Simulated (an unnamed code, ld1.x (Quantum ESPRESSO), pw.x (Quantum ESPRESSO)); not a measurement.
From atom to crystal: ultrasoft potential for iron

ld1.x (Quantum ESPRESSO) 7.5 input, shortened:

```
&input
   title='Fe', zed=26., rel=1, dft='PW', iswitch=3,
   config='[Ar] 3d6 4s2 4p0'
 /
 &inputp
   pseudotype=3, tm=.true., lloc=-1, rcloc=1.50,
   nlcc=.false.,
   which_augfun='PSQ', rmatch_augfun_nc=.true.
 /
6
3S  1  0   2.00   0.00  1.10  1.25  0.0
4S  2  0   2.00   0.00  1.10  1.25  0.0
3P  2  1   6.00   0.00  1.35  1.80  0.0
4P  3  1   0.00   0.00  1.35  1.80  0.0
3D  3  2   6.00   0.00  1.25  1.70  0.0
3D  3  2   0.00  -0.15  1.25  1.70  0.0
 &test
   configts(1)='3s2 3p6 3d6 4s2 4p0'
 /
```

Atomic tests: cutoffs needed: 45 Ry and 70 Ry (the cutoffs (Ry, on a coarse ladder) from which the occupation-weighted sum of valence levels, in a spherical-Bessel basis at the reference potential, stays within 10 and 1 mRy of its value at 400 Ry); ghost test: no extra level below or beside the all-electron valence levels (s, p, d, f tested) (spherical-Bessel basis up to 400 Ry, 20 bohr box); configuration tests: test run stopped at test 6 of 9 (negative rho).

Crystal test: fcc Fe in pw.x 7.5, no spin, 17³ k-points, Fermi–Dirac smearing 0.01 Ry, cutoffs 85/680 Ry. The reference is all-electron LAPW (unnamed code) with the same functional, mesh and smearing; V0 and B0 come from Birch–Murnaghan fits to the pressures at five volumes. Errors are pseudo minus all-electron; Δ is the rms difference of the E(V) curves that follow from these fits, minima aligned, over ±6 % about the mean V0. Mesh and smearing are coarse, so the numbers serve the comparison and aren't converged zero-temperature values; the lattice is a test structure that the element need not adopt. Spin polarisation and strong correlation are left out, which matters for this element.

| V (Å³/atom) | P all-electron (GPa) | P pseudo (GPa) |
| --- | --- | --- |
| 9.129 | 20.35 | 33.22 |
| 9.369 | 9.82 | 21.87 |
| 9.609 | 0.65 | 11.92 |
| 9.849 | -7.33 | 3.21 |
| 10.089 | -14.27 | -4.44 |

All-electron: a0 = 3.377 Å (V0 = 9.63 Å³/atom), B0 = 338.7 GPa.

Pseudopotential: mean pressure error (GPa): +11.31; a0 (Å): 3.414; a0 error (%): +1.09; B0 error (%): -5.4; Δ (meV/atom): 22.9. This is a poor potential for the solid. Atomic configuration tests: test run stopped at test 6 of 9 (negative rho).

Question: At the middle volume, how do free energy and pressure move when the wave cutoff is lowered (ecutrho held at 680 Ry)?

Answer:

| cutoff (Ry) | shift of F (meV/atom) | shift of P (GPa) |
| --- | --- | --- |
| 38 | +354.1 | -29.80 |
| 51 | +82.4 | -3.40 |
| 68 | +7.5 | -0.16 |

The run at the middle volume (165 k-points, 8 iterations) took about 34 s on one core of a shared host (Neoverse-V1, 32 threads, 247 GiB, load 24).
